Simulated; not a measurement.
# Honeycomb SbBi monolayer in a perpendicular field

Aim: how the honeycomb SbBi monolayer screens a field along its normal, and what the field does to its bands. A positive field points along +c.

Method: plane-wave DFT, PBE-D3(BJ), built-in PAW, in the first sound run; inputs show where later runs differ.

**1. The structure**

The cell holds 2 atoms: 1 Bi and 1 Sb. Cell: a = 4.240 Å, b = 4.240 Å, c = 19.690 Å, α = 90.0°, β = 90.0°, γ = 120.0°. Vacuum lies along c.

Coordinates:

```cif
data_structure
_symmetry_space_group_name_H-M 'P 1'
_symmetry_Int_Tables_number 1
_cell_length_a 4.2400
_cell_length_b 4.2400
_cell_length_c 19.6900
_cell_angle_alpha 90.000
_cell_angle_beta 90.000
_cell_angle_gamma 120.000
_cell_volume 306.55
loop_
_atom_site_label
_atom_site_type_symbol
_atom_site_fract_x
_atom_site_fract_y
_atom_site_fract_z
_atom_site_occupancy
Bi1 Bi 0.66667 0.33333 0.45708 1
Sb2 Sb 0.33333 0.66667 0.54292 1
```

**2. Relaxation**

The starting cell is a guess, so the in-plane lattice and the atoms are relaxed first, with the slab cut off from its images along the normal. The program lengthens the vector along the normal by itself, so c and the volume that it reports differ from the typed ones.

Contents of input.yaml:

```yaml
crystal:
  lattice:
    - [4.24, 0.0, 0.0]
    - [-2.12, 3.671947712, 0.0]
    - [0.0, 0.0, 19.69]
  atoms:
    - { symbol: Bi, position: [0.6666666667, 0.3333333333, 0.4570848146] }
    - { symbol: Sb, position: [0.3333333333, 0.6666666667, 0.5429151854] }
  periodic: [true, true, false]
kpoints:
  mp_grid: { grid: [12, 12, 1] }
hamiltonian:
  xc: pbe
  dispersion: d3bj
scf:
  occupations: { method: fermi_dirac, width: 0.05 }
  convergence: { dr2_threshold: 1.0e-09 }
relax:
  f_tol: 0.004
  max_steps: 90
  cell: {}
output:
  write_potential: true
  write_density: true
  volumetric_format: npy
```

Launch:

```bash
> dft run input.yaml --threads 2 --pin off --max-ram 3072MiB --backend cpu --events-out ev --progress --plain --runs-dir out
```

Numbers of over 12 decimals in the logs are rounded to 6 here.

Log:

```text
Warning: crystal.periodic: the lattice vector that does not repeat stood 0.000° off the slab's normal, 19.690 Å along it as the deck builds it. The run solves the slab on a vector along the normal, 27.180 Å long, with every atom where it was (on the deck's vector they left 18.00 Å outside them, and the widest stretch free of ions among them is 1.69 Å). A fractional position that the run reports is one of the run's ce [...]
Warning: relax.cell: scf.convergence.dr2_threshold = 1e-9 eV is looser than the 1.46352778956e-10 eV advised for a relaxation that steers and ends on the stress (1e-10 eV for each atom of the cell: 2, times the square of relax.cell.stress_2d_tol = 0.05 N/m over 11.7 Å (the atoms' height at the walk's start and 5 Å past either face), 4.277e-2 GPa, over a crystal's default 0.05). What an SCF threshold leaves in a stress goes as its square root, and in the free energy as the threshold itself, and one threshold admits the most on a small cell: [figures from the program's tests cut] Set scf.convergence.dr2_threshold to 1.46352778956e-10 eV or tighter. [rest of the remark cut]
crystal.periodic: the lattice vector that does not repeat stood 0.000° off the slab's normal, 19.690 Å along it as the deck builds it. The run solves the slab on a vector along the normal, 27.180 Å long, with every atom where it was (on the deck's vector they left 18.00 Å outside them, and the widest stretch free of ions among them is 1.69 Å). A fractional position that the run reports is one of the run's cell, which [...]
Engine: dft, aarch64-unknown-linux-gnu
Pseudopotentials: kind: paw
Pseudopotential: Bi, paw, valence charge 15, recommended cutoff 420 eV (normal), Bi.paw
Pseudopotential: Sb, paw, valence charge 15, recommended cutoff 420 eV (normal), Sb.paw
Functional definition: PBE
  parameter kappa = 0.804
  parameter beta = 0.066725
  exchange = pbe_x(kappa = kappa, mu = beta*pi^2/3)
  correlation = pbe_c(beta = beta)
Crystal: 2 atoms, lattice volume = 423.167 Å³
Basis set: ecut = 420 eV, 8197 PW (Γ), exchange–correlation on 60×60×384 points (8 copies of the dense FFT grid, shifted against one another)
Bands: 19, of which v1, the nominal top of the filled ones, is band 15 counted from 1 (14 counted from 0)
Symmetry: 6 space group operations
Space group: P3m1 (ITA 156), of the structure as read, at distance tolerance 7.5e-5 Å
k-points: 19 of 144 (time reversal used)
Non-local potential: Bi, projectors of the file, l = 0: 2, l = 1: 2, l = 2: 2, l = 3: 2
Non-local potential: Sb, projectors of the file, l = 0: 2, l = 1: 2, l = 2: 2, l = 3: 2
PAW form: soft (Blöchl's): semilocal exchange-correlation on the pseudo side does not see the compensation charge
PAW one-centre angular grid: Bi, 590 points (default); XC on 64 Gauss nodes
PAW one-centre angular grid: Sb, 590 points (default); XC on 64 Gauss nodes
Initial density: superposition of atomic densities (neutral atoms: chi_scale 0, normalization atom), corrected by the library's trained network
Initial wavefunctions: pseudopotential atomic-orbital guess
Functional: x = pbe(κ = 0.804, μ = 0.219515), c = pbe(β = 0.066725)
SCF iter   1: F=—  HF=-18881.280209 eV  |F-HF|=—  |Δ(HF+E_count)|=         —  Δρ=6.92e-4  dr2=2.22e-2  ethr=1.77e-3  ⟨swp⟩=12.1  Hψ=2853  notcnv=0
preconditioner: auto → Resta (q_TF=auto, 1.755 Å⁻¹)  ε∞=1.5  [insulator: Δε(μ)=1.002 eV  Ē_g=7.930 eV  σ=0.050 eV  W_gap=1.00  n_scr=32 (ndim 8)  ℏωp=5.7 eV  f_vac=0.775  D(μ)=0.00/eV (n_scr^D=0)  ε∞_Penn≈1.5  vacuum switching on, ρ_ref=4.6e-3 e/Å³]
SCF iter   2: F=—  HF=-18881.289664 eV  |F-HF|=—  |Δ(HF+E_count)|=   9.46e-3  Δρ=1.42e-3  dr2=1.01e-1  ethr=7.40e-5  ⟨swp⟩=4.8  Hψ=1063  notcnv=0
SCF iter   3: F=—  HF=-18881.280096 eV  |F-HF|=—  |Δ(HF+E_count)|=   9.57e-3  Δρ=2.95e-4  dr2=2.13e-3  ethr=7.40e-5  ⟨swp⟩=3.5  Hψ=581  notcnv=0
SCF iter   4: F=—  HF=-18881.280536 eV  |F-HF|=—  |Δ(HF+E_count)|=   4.40e-4  Δρ=1.36e-4  dr2=8.14e-5  ethr=7.11e-6  ⟨swp⟩=3.8  Hψ=835  notcnv=0
SCF iter   5: F=—  HF=-18881.280550 eV  |F-HF|=—  |Δ(HF+E_count)|=   1.42e-5  Δρ=4.63e-5  dr2=1.08e-5  ethr=2.71e-7  ⟨swp⟩=2.1  Hψ=672  notcnv=0
SCF iter   6: F=—  HF=-18881.280549 eV  |F-HF|=—  |Δ(HF+E_count)|=   8.00e-7  Δρ=1.27e-5  dr2=9.28e-7  ethr=3.59e-8  ⟨swp⟩=2.9  Hψ=701  notcnv=0
SCF iter   7: F=—  HF=-18881.280484 eV  |F-HF|=—  |Δ(HF+E_count)|=   6.52e-5  Δρ=3.82e-6  dr2=7.80e-8  ethr=3.09e-9  ⟨swp⟩=3.0  Hψ=741  notcnv=0
SCF iter   8: F=—  HF=-18881.280484 eV  |F-HF|=—  |Δ(HF+E_count)|=   1.32e-7  Δρ=8.28e-7  dr2=3.07e-9  ethr=2.60e-10  ⟨swp⟩=2.7  Hψ=702  notcnv=0
SCF iter   9: F=-18881.280484 eV  HF=-18881.280484 eV  |F-HF|=1.01e-9  |Δ(HF+E_count)|=   1.42e-8  Δρ=2.08e-7  dr2=1.75e-10  ethr=3.33e-12  ⟨swp⟩=12.7  Hψ=2772  notcnv=0
SCF 1 converged in 9 iterations: F = -18881.280484 eV  dr2 = 1.75e-10
  greatest PAW one-centre occupation: 0.996 electrons in one spin orbital (limit 2), on the Sb atom at site 1 (counted from 0), in its partial waves of l = 2
relax step   1: F+E_penalty+E_count = -18881.28048393 eV  Δ(F+E_penalty+E_count) = +0.000e0 eV  max|allowed force component| = 1.145e-1 eV/Å  Δτ_max = 0.0000 Å  P = -0.599 N/m  Ω = 423.167 Å³  fix = [c, alpha, beta]  reactions: c +0.000 N/m  (9 SCF iters, accepted)
Crystal: 2 atoms, lattice volume = 417.284 Å³
Basis set: ecut = 420 eV, 8029 PW (Γ), exchange–correlation on 60×60×384 points (8 copies of the dense FFT grid, shifted against one another)
Initial density: handed on by an earlier stage of this run
Initial wavefunctions: those handed on with the density
iter 1 solved again at ethr=1.83e-6 eV; its pass at ethr=3.10e-3 eV (dr2=5.48e-4 eV) is discarded
SCF iter   1: F=—  HF=-18881.285430 eV  |F-HF|=—  |Δ(HF+E_count)|=         —  Δρ=2.70e-4  dr2=4.19e-4  ethr=1.83e-6  ⟨swp⟩=4.3  Hψ=3225  notcnv=0
preconditioner: auto → Resta (q_TF=auto, 1.759 Å⁻¹)  ε∞=1.5  [insulator: Δε(μ)=1.011 eV  Ē_g=7.999 eV  σ=0.050 eV  W_gap=1.00  n_scr=32 (ndim 8)  ℏωp=5.7 eV  f_vac=0.774  D(μ)=0.00/eV (n_scr^D=0)  ε∞_Penn≈1.5  vacuum switching on, ρ_ref=4.6e-3 e/Å³]
SCF iter   2: F=—  HF=-18881.285350 eV  |F-HF|=—  |Δ(HF+E_count)|=   7.96e-5  Δρ=1.40e-4  dr2=1.38e-4  ethr=1.40e-6  ⟨swp⟩=2.4  Hψ=493  notcnv=0
SCF iter   3: F=—  HF=-18881.285409 eV  |F-HF|=—  |Δ(HF+E_count)|=   5.85e-5  Δρ=1.17e-4  dr2=6.51e-4  ethr=4.59e-7  ⟨swp⟩=3.0  Hψ=597  notcnv=0  recentre
SCF iter   4: F=—  HF=-18881.285345 eV  |F-HF|=—  |Δ(HF+E_count)|=   6.38e-5  Δρ=3.20e-5  dr2=6.71e-6  ethr=4.59e-7  ⟨swp⟩=2.6  Hψ=454  notcnv=0
SCF iter   5: F=—  HF=-18881.285347 eV  |F-HF|=—  |Δ(HF+E_count)|=   2.53e-6  Δρ=7.44e-6  dr2=1.66e-7  ethr=2.24e-8  ⟨swp⟩=3.4  Hψ=735  notcnv=0
SCF iter   6: F=—  HF=-18881.285277 eV  |F-HF|=—  |Δ(HF+E_count)|=   7.00e-5  Δρ=2.38e-6  dr2=2.37e-8  ethr=5.53e-10  ⟨swp⟩=3.2  Hψ=675  notcnv=0
SCF iter   7: F=-18881.285277 eV  HF=-18881.285277 eV  |F-HF|=1.15e-9  |Δ(HF+E_count)|=   2.59e-8  Δρ=4.01e-7  dr2=5.45e-10  ethr=3.33e-12  ⟨swp⟩=10.4  Hψ=3207  notcnv=0
SCF 2 converged in 7 iterations: F = -18881.285277 eV  dr2 = 5.45e-10
relax step   2: F+E_penalty+E_count = -18881.28527745 eV  Δ(F+E_penalty+E_count) = -4.794e-3 eV  max|allowed force component| = 1.560e-1 eV/Å  Δτ_max = 0.0108 Å  P = -0.137 N/m  Ω = 417.284 Å³  energy of the carried Pulay correction = +1.743e-4 eV  fix = [c, alpha, beta]  reactions: c -0.000 N/m  (7 SCF iters, accepted)
Crystal: 2 atoms, lattice volume = 411.240 Å³
Basis set: ecut = 420 eV, 7921 PW (Γ), exchange–correlation on 60×60×384 points (8 copies of the dense FFT grid, shifted against one another)
iter 1 solved again at ethr=2.96e-6 eV; its pass at ethr=3.10e-3 eV (dr2=8.87e-4 eV) is discarded
SCF iter   1: F=—  HF=-18881.289289 eV  |F-HF|=—  |Δ(HF+E_count)|=         —  Δρ=3.26e-4  dr2=9.31e-4  ethr=2.96e-6  ⟨swp⟩=3.5  Hψ=3170  notcnv=0
preconditioner: auto → Resta (q_TF=auto, 1.764 Å⁻¹)  ε∞=1.5  [insulator: Δε(μ)=1.021 eV  Ē_g=8.004 eV  σ=0.050 eV  W_gap=1.00  n_scr=32 (ndim 8)  ℏωp=5.8 eV  f_vac=0.773  D(μ)=0.00/eV (n_scr^D=0)  ε∞_Penn≈1.5  vacuum switching on, ρ_ref=4.6e-3 e/Å³]
SCF iter   2: F=—  HF=-18881.289015 eV  |F-HF|=—  |Δ(HF+E_count)|=   2.74e-4  Δρ=1.73e-4  dr2=1.39e-4  ethr=2.96e-6  ⟨swp⟩=3.1  Hψ=661  notcnv=0
SCF iter   3: F=—  HF=-18881.289046 eV  |F-HF|=—  |Δ(HF+E_count)|=   3.09e-5  Δρ=1.16e-4  dr2=4.74e-4  ethr=4.62e-7  ⟨swp⟩=3.7  Hψ=707  notcnv=0  recentre
SCF iter   4: F=—  HF=-18881.289001 eV  |F-HF|=—  |Δ(HF+E_count)|=   4.44e-5  Δρ=6.77e-5  dr2=3.82e-5  ethr=4.62e-7  ⟨swp⟩=2.0  Hψ=404  notcnv=0
SCF iter   5: F=—  HF=-18881.288999 eV  |F-HF|=—  |Δ(HF+E_count)|=   2.58e-6  Δρ=8.65e-6  dr2=2.84e-7  ethr=1.27e-7  ⟨swp⟩=2.0  Hψ=418  notcnv=0
SCF iter   6: F=—  HF=-18881.288930 eV  |F-HF|=—  |Δ(HF+E_count)|=   6.86e-5  Δρ=2.15e-6  dr2=2.10e-8  ethr=9.47e-10  ⟨swp⟩=3.3  Hψ=786  notcnv=0
SCF iter   7: F=—  HF=-18881.288930 eV  |F-HF|=—  |Δ(HF+E_count)|=   5.57e-9  Δρ=5.69e-7  dr2=1.05e-9  ethr=7.00e-11  ⟨swp⟩=3.2  Hψ=743  notcnv=0
SCF iter   8: F=-18881.288930 eV  HF=-18881.288930 eV  |F-HF|=4.37e-11  |Δ(HF+E_count)|=  6.15e-10  Δρ=1.46e-7  dr2=1.23e-10  ethr=3.33e-12  ⟨swp⟩=11.4  Hψ=2621  notcnv=0
SCF 3 converged in 8 iterations: F = -18881.288930 eV  dr2 = 1.23e-10
relax step   3: F+E_penalty+E_count = -18881.28893015 eV  Δ(F+E_penalty+E_count) = -3.653e-3 eV  max|allowed force component| = 8.538e-3 eV/Å  Δτ_max = 0.0148 Å  P = -0.009 N/m  Ω = 411.240 Å³  energy of the carried Pulay correction = +3.559e-4 eV  fix = [c, alpha, beta]  reactions: c -0.000 N/m  (8 SCF iters, accepted)
[...]
relax step   4: F+E_penalty+E_count = -18881.28895307 eV  Δ(F+E_penalty+E_count) = -2.292e-5 eV  max|allowed force component| = 3.436e-5 eV/Å  Δτ_max = 0.0009 Å  P = +0.000 N/m  Ω = 410.857 Å³  energy of the carried Pulay correction = +3.675e-4 eV  fix = [c, alpha, beta]  reactions: c +0.000 N/m  (6 SCF iters, accepted)
Initial wavefunctions: pseudopotential atomic-orbital guess (no wavefunctions were taken with the density)
iter 1 solved again at ethr=9.97e-7 eV; its pass at ethr=3.10e-3 eV (dr2=2.99e-4 eV) is discarded
SCF iter   1: F=—  HF=-18881.288628 eV  |F-HF|=—  |Δ(HF+E_count)|=         —  Δρ=1.39e-5  dr2=1.37e-7  ethr=9.97e-7  ⟨swp⟩=5.3  Hψ=4265  notcnv=0
eigensolver tolerance schedule: the retry pair's looser diagonalisation over-reported the residual by 2183.57 of it (diagonalisation noise at 2.36 of the residual, at the tolerance the schedule requests for it); recorded, not acted on — ethr = c·dr2/N_el stays at c = 1.0e-1
SCF iter   2: F=—  HF=-18881.288569 eV  |F-HF|=—  |Δ(HF+E_count)|=   5.93e-5  Δρ=6.99e-6  dr2=3.59e-8  ethr=4.56e-10  ⟨swp⟩=4.7  Hψ=1077  notcnv=0
SCF iter   3: F=—  HF=-18881.288569 eV  |F-HF|=—  |Δ(HF+E_count)|=   6.33e-8  Δρ=2.07e-6  dr2=1.29e-7  ethr=1.20e-10  ⟨swp⟩=2.8  Hψ=666  notcnv=0  recentre
SCF iter   4: F=—  HF=-18881.288569 eV  |F-HF|=—  |Δ(HF+E_count)|=   1.14e-8  Δρ=1.07e-6  dr2=1.59e-8  ethr=1.20e-10  ⟨swp⟩=3.6  Hψ=704  notcnv=0
SCF iter   5: F=-18881.288569 eV  HF=-18881.288569 eV  |F-HF|=2.73e-10  |Δ(HF+E_count)|=  7.24e-10  Δρ=4.98e-7  dr2=3.07e-10  ethr=3.33e-12  ⟨swp⟩=16.3  Hψ=3751  notcnv=0
SCF 5 converged in 5 iterations: F = -18881.288569 eV  dr2 = 3.07e-10
relax step   5: F+E_penalty+E_count = -18881.28856906 eV  Δ(F+E_penalty+E_count) = +3.840e-4 eV  max|allowed force component| = 4.699e-5 eV/Å  Δτ_max = 0.0000 Å  P = +0.001 N/m  Ω = 410.857 Å³  fix = [c, alpha, beta]  reactions: c +0.000 N/m  stress off target by 1.37e-3 N/m on what of the cell is left free  SCF on the basis re-selected at this cell (its energy is not comparable with the rows above)  (5 SCF iters)
basis re-selected at this cell: Δ(F+E_penalty+E_count) = +3.840e-4 eV, ΔP = +0.001 N/m vs the last step (what re-selecting the basis moved, of the pressure what is left beyond the Pulay correction that the steps carried, after the strain that the cell walked since its last selection, with what the two solves' SCF thresholds leave and, on support functions, any second-order correction that the steps lacked; it is no m [...]
SCF converged after 5 iterations
Free energy (F): -18881.288569 eV
Harris-Foulkes:  -18881.288569 eV  (|F-HF|=2.73e-10)
Internal energy: -18881.288566 eV  (E = F + TS)
E sigma→0 (E₀):  -18881.288567 eV
Entropy (-TS):   -0.000003 eV (-0.002 meV/atom)
Fermi energy:    -3.884048 eV
--- Per-component energies (eV) ---
  E_band       = -690.271929
  E_kinetic    = 508.668727
  E_local      = -33738.692238  (includes V_loc(G=0)·N_el)
  E_nonlocal   = 921.336552
  E_hartree    = 16318.818099
  E_xc         = -288.568490
  E_vxc        = -238.858361  (∫ρ·V_xc dr)
  E_paw        = -15238.519793  (= ΣΔE_a)
  E_vpaw       = -780.362626  (= ΣTr[D̂ρ^β])
  E_aug_tail   = -0.000437  (compensation charges beyond the density's cutoff)
  E_ewald      = 12636.129087
  E_disp       = -0.460074  (pairwise vdW)
  E_smearing   = -0.000003  (= −TS)
  E_closure    = 0.000000  (closes the sum)
  Σ components = -18881.288569   (vs F -18881.288569, Δ=0.00e0)
--- Forces (eV/Å), atoms counted from 1 ---
  atom   1  Bi     0.00000000     0.00000000    -0.00004850
  atom   2  Sb     0.00000000    -0.00000000     0.00004547
  max |Σ_I F_I| component: 3.03e-6 eV/Å
--- 2D stress c σ (N/m, compression-positive) ---
        0.001374      -0.000000      -0.000000
       -0.000000       0.001374      -0.000000
       -0.000000      -0.000000       0.000000
  P = ½ c Tr σ = 0.0014 N/m
--- Band table (eV; the first three rows and the last of 19) ---
  k-point 0: bands = [... 11 lower, -11.7028, -5.2537, -4.3490, -4.3490, -3.3273, -1.6808, -1.6808, -0.6277]
  k-point 1: bands = [... 11 lower, -11.7071, -5.2244, -5.1317, -4.5160, -2.7493, -1.8641, -1.5351, -0.5199]
  k-point 2: bands = [... 11 lower, -11.7434, -6.1729, -5.1673, -4.8888, -2.9109, -1.5072, -1.2587, -0.2530]
  k-point 18: bands = [... 11 lower, -12.8910, -7.8385, -6.4788, -6.3346, -3.0926, -1.1577, -1.1536, 1.8663]
  the weakly bound empty levels are not read free of the cell's end (no_gap_told)
--- Relaxed structure (4 steps of the walk, 4 accepted, 1 SCFs on fresh bases) ---
  F+E_penalty+E_count = -18881.28856906 eV   max|allowed force component| = 4.699e-5 eV/Å   (the final SCF, on the basis selected at the relaxed cell)
  cell:  # Å, volume = 410.8575 Å³
    - [4.177876, 0.0, 0]
    - [-2.088938, 3.618147, 0]
    - [0, 0, 27.180000]
  atoms:
    - { symbol: Bi, position: [0.666667, 0.333333, 0.330946] }
    - { symbol: Sb, position: [0.333333, 0.666667, 0.393483] }
```

Wall time 2 min (2 threads of Arm Neoverse N1, shared host); peak memory 0.6 GiB; 2.3 min of CPU time.

The steps of the relaxation:

| step | energy less that of the first step (eV) | largest force component (eV/Å) | volume (Å³) |
| --- | --- | --- | --- |
| 1 | 0.0000 | 0.1145 | 423.17 |
| 2 | -0.0048 | 0.1560 | 417.28 |
| 3 | -0.0084 | 0.0085 | 411.24 |
| 4 | -0.0085 | 0.0000 | 410.86 |
| 5* | -0.0081 | 0.0000 | 410.86 |

Relaxation steps marked * repeat the geometry before them on a plane-wave basis chosen anew for their cell, so energy and pressure can jump there.

Forces are held to the 6 operations that the run works with; a distortion that breaks them can't arise in this run.

| cell as run | before | after | change |
| --- | --- | --- | --- |
| a (Å) | 4.240 | 4.178 | -1.5 % |
| b (Å) | 4.240 | 4.178 | -1.5 % |

Final coordinates:

```xyz
2
Lattice="4.1779 0.0000 0.0000 -2.0889 3.6181 0.0000 0.0000 0.0000 27.1800" Properties=species:S:1:pos:R:3
Bi    2.0889    1.2060    8.9951
Sb    0.0000    2.4121   10.6949
```

The lattice constant a goes from 4.240 to 4.178 Å.

(Part 1 of 3 ends here.)

[Logs are printed without paths, hosts, clocks, repeated set-up lines and the standing remarks that a program may print on its own settings, such as how far it seeks lower states.]

[Hosts, paths, dates, database ids (printed as entryN), source tags and the programs' standing remarks are cut or masked in the printed files.]

[Maps of the electrostatic potential energy from the program leave out the sawtooth potential of an applied field or a dipole correction, so their vacuum need not be flat; planar profiles and work functions include it.]
